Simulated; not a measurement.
The calculation used DFT PBE, scalar-relativistic, plane waves, PAW. Settings: cutoff 420 eV, Γ-centred meshes spaced at most about 0.3 Å⁻¹, and about 0.25 Å⁻¹ or finer for metals (2π included), Gaussian smearing. No spin polarisation.

Each guess is relaxed in cell and atoms at zero pressure, on a coarse mesh first where it starts far from rest and then on a converged one. The steps can't lower the symmetry of the start, but it can rise. Energies are static (0 K, no zero-point motion).

Two unrelaxed guesses for As2Se:

A.

Space group F-43m (No. 216). a = 6.552 Å, b = 6.552 Å, c = 6.552 Å, α = 90.00°, β = 90.00°, γ = 90.00°
```csv
atom,site,symmetry,x,y,z
As,4d,-43m,0.2500,0.2500,0.7500
As,4b,-43m,0.5000,0.0000,0.0000
Se,4a,-43m,0.0000,0.0000,0.0000
```

B.

Space group P4_2/mnm (No. 136). a = 5.677 Å, b = 5.677 Å, c = 3.818 Å, α = 90.00°, β = 90.00°, γ = 90.00°
```csv
atom,site,symmetry,x,y,z
As,4f,m.2m,0.3071,0.3071,0.0000
Se,2a,m.mm,0.0000,0.0000,0.0000
```

Question: Where do they end, and which end is lower?

Answer: A ends lower, by 203 meV/atom. A: F-43m at 23.4 Å³/atom → F-43m at 23.1 Å³/atom; B: P4_2/mnm at 20.5 Å³/atom → P4_2/mnm at 26.9 Å³/atom. Counting Se atoms around As (those within 1.25 times the shortest such distance or 1.15 times the sum of covalent radii, 1.27 where that leaves under three; the shortest distance is added where it exceeds 1.18 times the sum of covalent radii; a slash parts the counts of unlike sites), the end of A has As 4 from 2.8 Å/6 from 3.3 Å and the end of B has As 3. The end of B holds As–As pairs (shortest 2.39 Å); in the end of A the shortest As–As distance is 2.82 Å, near bonding range too. End of A. Conventional cell: a = 6.520 Å. As on its first site is surrounded by 4 Se at 2.82 Å and 4 As at 2.82 Å; around As on its second site lie 4 As at 2.82 Å and 6 Se at 3.26 Å; Se has 4 As at 2.82 Å and 6 As at 3.26 Å. End of B. Conventional cell: a = 5.680 Å, c = 5.004 Å. As has 1 As at 2.39 Å and 3 Se at 2.77–2.82 Å; around Se lie 6 As at 2.77–2.82 Å.

Ends held by symmetry can be saddle points. Neither end is the lowest form computed: that has space group P-3m1 (No. 164) and lies 0.48 eV/atom below the better end. Even the lowest of the cells shown lies +0.43 eV/atom against the elements. Some types were kept out of the candidates beforehand, so the set may lack a known form.
